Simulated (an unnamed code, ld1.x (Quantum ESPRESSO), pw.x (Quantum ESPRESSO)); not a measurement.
Equation-of-state test of one ultrasoft potential (Au (Z = 79))

* Element: Au
* Generator: ld1.x (Quantum ESPRESSO) 7.5
* Type: ultrasoft
* Functional: PBEsol
* Relativity: scalar-relativistic
* Frozen core: [Xe] 4f14
* Valence charge: 11
* Reference configuration: 5d9 6s0 6p0 (charge +2)
* Partial waves: 6s (bound, empty): rcut 1.35, rcutus 1.80 bohr; 6s channel at -1.25 Ry: rcut 1.35, rcutus 1.80 bohr; 6p (bound, empty): rcut 1.85, rcutus 2.40 bohr; 6p channel at 0.75 Ry: rcut 1.85, rcutus 2.40 bohr; 5d (bound): rcut 1.20, rcutus 1.45 bohr; 5d channel at -0.65 Ry: rcut 1.20, rcutus 1.45 bohr
* Local potential: all-electron potential smoothed inside 2.10 bohr (lloc = -1)
* Core correction: Bessel-smoothed model core inside 0.90 bohr
* Augmentation charge: built from norm-conserving waves at rcut, not smoothed further

Atomic tests: cutoffs needed: 50 Ry and 90 Ry (the cutoffs (Ry, on a coarse ladder) from which the occupation-weighted sum of valence levels, in a spherical-Bessel basis at the reference potential, stays within 10 and 1 mRy of its value at 400 Ry); ghost test: ghost state, extra bound levels that the all-electron valence spectrum of the same l lacks: s at -91.5 eV; a true bound ghost makes a file unfit for plane-wave use (spherical-Bessel basis up to 400 Ry, 20 bohr box); configuration tests: 3 of 7 tests not solved or not reliable.

Crystal test: bcc Au in pw.x 7.5, no spin, 14³ k-points, Fermi–Dirac smearing 0.01 Ry, cutoffs 110/880 Ry. The reference is all-electron LAPW (unnamed code) with the same functional, mesh and smearing; V0 and B0 come from Birch–Murnaghan fits to the pressures at five volumes. Errors are pseudo minus all-electron; Δ is the rms difference of the E(V) curves that follow from these fits, minima aligned, over ±6 % about the mean V0. Mesh and smearing are coarse, so the numbers serve the comparison and aren't converged zero-temperature values; the lattice is a test structure that the element need not adopt.

```tsv
V (Å³/atom)	P all-electron (GPa)	P pseudo (GPa)
16.197	10.12	-4.27
16.623	4.57	-9.63
17.049	-0.10	-14.14
17.475	-4.04	-17.89
17.901	-7.35	-21.05
```

All-electron: a0 = 3.242 Å (V0 = 17.04 Å³/atom), B0 = 172.0 GPa.

Pseudopotential: mean pressure error (GPa): -14.04. The pressure does not cross zero within the volumes sampled, so no fit is given. This is a poor potential for the solid. Note: ghost state, extra bound levels that the all-electron valence spectrum of the same l lacks: s at -91.5 eV. A true bound ghost makes a file unfit for plane-wave use. Atomic configuration tests: 3 of 7 tests not solved or not reliable.

Question: At the middle volume, how do free energy and pressure move when the wave cutoff is lowered (ecutrho held at 880 Ry)?

Answer:

```
cutoff (Ry)  shift of F (meV/atom)  shift of P (GPa)
         50                +2185.1           -107.06
         66                 +160.7             -3.01
         88                  +72.8             +2.13
```

The run at the middle volume (104 k-points, 9 iterations) took about 26 s on one core of a shared host (Intel(R) Xeon(R) 6975P-C, 192 threads, 378 GiB, load 54).
